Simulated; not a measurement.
O started on an As site in zincblende AlAs, 64 atoms, charge −1

All numbers come from an electronic-structure code (PAW, plane waves, no spin–orbit coupling) at the single k point (¼, ¼, ¼) without its symmetry partners. The atoms were relaxed with PBEsol in a fixed cell; other functionals are single points on those atoms unless said otherwise. The valence top and gap of the host come from its small cell on a dense mesh, with the band extrema sought between the mesh points, lined up by the mean potential, PBEsol gap 1.34 eV, HSE06 gap 2.09 eV. The charge correction uses an assumed dielectric constant of 10.1.

Cell: a = 11.348 Å, b = 11.348 Å, c = 11.348 Å, α = 90.00°, β = 90.00°, γ = 90.00°.

Nearest atoms after relaxation, from the placed atom (for vacancies from the middle of the vacant sites): Al at 2.01 Å, Al at 2.07 Å, Al at 2.09 Å, Al at 2.10 Å.

Chemical potentials μ are those of reference phases of the elements at zero temperature by the same functional (the usual solids, diamond for C, grey Sn, and the molecules H2, N2, O2, F2, Cl2, Br2 and S8).

| functional | E(defect) − E(host) − Σ nμ + q·E_VBM (eV) | monopole (eV) | alignment (eV) | formation energy at E_F = VBM (eV) | moment (μB) | wall time, shared host |
| --- | --- | --- | --- | --- | --- | --- |
| PBEsol | -0.18 | 0.18 | 0.03 | 0.03 | 0 (no spin) | 8.8 s on NVIDIA GB300 (relaxation) |
| HSE06 | 1.17 | 0.18 | 0.04 | 1.39 | 0 (no spin) | 37 s on NVIDIA GB300 |

How does the monopole term follow by hand for this cubic cell?

q²·α·e²/(4πε₀)/(2εL) with the Madelung constant α = 2.837 and e²/4πε₀ = 14.40 eV·Å: 1 × 2.837 × 14.40 / (2 × 10.1 × 11.348) = 0.18 eV.

HSE06 one-electron levels near the gap (the ten most localised at most), from the host's valence top, not corrected for the charge's images:

```
level (eV)  spin  filling  atoms sharing it  element of the atom with most weight
     -0.28  both     2.00              46.0                                spread
     -0.27  both     2.00              45.9                                spread
      1.39  both     2.00              18.5                                     O
```

All elements are taken at their own reference at once; growth conditions shift these energies, within the limits that competing phases set.

One k point and a cell of this size can leave errors of several tenths of an eV in such numbers.
